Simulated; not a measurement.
## How far is this V2N from the hull?

Computed with DFT PBE, scalar-relativistic, plane waves, PAW. All cells share a 420 eV cutoff and Γ-centred k meshes spaced at most about 0.3 Å⁻¹ (about 0.25 or finer for metals, 2π included). No spin polarisation.

Energies over the elements count from the elements' standard structures at the same level (N₂ as a molecule), with no fitted energy shifts.

All energies are static (0 K, no zero-point motion). A magnetic state wasn't ruled out in cells without spin, among them P-3m1.

The competitors are the elements and 7 reference phases of this chemical system (from databases or known types: V2N, V2N3, V3N4, V4N3, V8N, VN, VN2), relaxed at the same level; other known phases may be missing.

The candidate was reached from: Ag2O type (P-3m1).

```cif
data_structure
_symmetry_space_group_name_H-M 'P-3m1'
_symmetry_Int_Tables_number 164
_cell_length_a 2.8819
_cell_length_b 2.8819
_cell_length_c 4.4220
_cell_angle_alpha 90.000
_cell_angle_beta 90.000
_cell_angle_gamma 120.000
_cell_volume 31.81
loop_
_atom_site_label
_atom_site_type_symbol
_atom_site_symmetry_multiplicity
_atom_site_Wyckoff_symbol
_atom_site_fract_x
_atom_site_fract_y
_atom_site_fract_z
_atom_site_occupancy
V1 V 2 d 0.33333 0.66667 0.24931 1
N1 N 1 a 0.00000 0.00000 0.00000 1
```

Question: Is it stable, and against what?

Answer: Not the lowest form: another structure of the same formula lies lower. Its formation energy is -0.909 eV/atom. The lowest competing phase at this composition is this:

```
phase      space group             source  share of atoms  ΔE_f (eV/atom)
  V2N  P-31m (No. 162)  Materials Project          1.0000          -0.973
```

The candidate lies 64 meV/atom above this phase. The candidate matches no cell in the subsets of the Crystallography Open Database and the Materials Project at hand. It is metastable at best. Checks: no imaginary mode at Γ (other wave vectors untested). It has the anti-cadmium iodide type.
